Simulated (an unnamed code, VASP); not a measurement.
One calculation of AlRu, two programs

```xyz
8
Lattice="4.2480 0.0000 0.0000 0.0000 5.2027 0.0000 0.0000 0.0000 17.6789" Properties=species:S:1:pos:R:3 pbc="T T T"
Ru    0.0000    0.0023    7.1002
Ru    2.1240    3.5059    8.1549
Ru    0.0000    1.6968    9.5240
Ru    2.1240   -0.0023   10.5787
Al    0.0000    2.5661    7.1459
Al    2.1240    0.9008    8.2021
Al    0.0000    4.3020    9.4768
Al    2.1240    2.6366   10.5329
```

Alike in both runs: functional PBE; k mesh 10 × 8 × 1; occupations methfessel-paxton of order 1, width 0.1 eV; no spin polarisation.

The unnamed code relaxed the structure, and its values are those at the end. VASP's run is a single point on that final structure, the one shown.

```csv
,VASP,unnamed code
version,VASP 6.6.1,unnamed code
potentials or method,"VASP PAW PBE potentials, release 64 (Ru_pv, Al)","scalar-relativistic, plane waves, PAW"
plane-wave cutoff (eV),520,420
valence electrons in the cell,68,76
```

```csv
,VASP,unnamed code,unnamed code less VASP
gap on the k mesh at the Fermi level (eV),none,none,-
rms of the force components (eV/Å),0.005,0.002,-0.0037
```

A gap of «none» marks a metal or a gap that the smearing closes. The two sets of potentials don't hold the same shells in valence. The unnamed code warned: «xc_potential_rough_in_thin_density».

Cost of the runs:

- unnamed code: 43 s of wall time on 4 threads of an Intel Xeon 6975P-C (Granite Rapids), started by `dft run input.yaml --threads 4 --pin off --max-ram 10240MiB --backend cpu --events-out ev --progress --plain --runs-dir out`.

Each run was timed once on a host shared with other jobs, which can slow it. The unnamed code's time covers its whole relaxation, of 6 steps. The unnamed code was a development build.
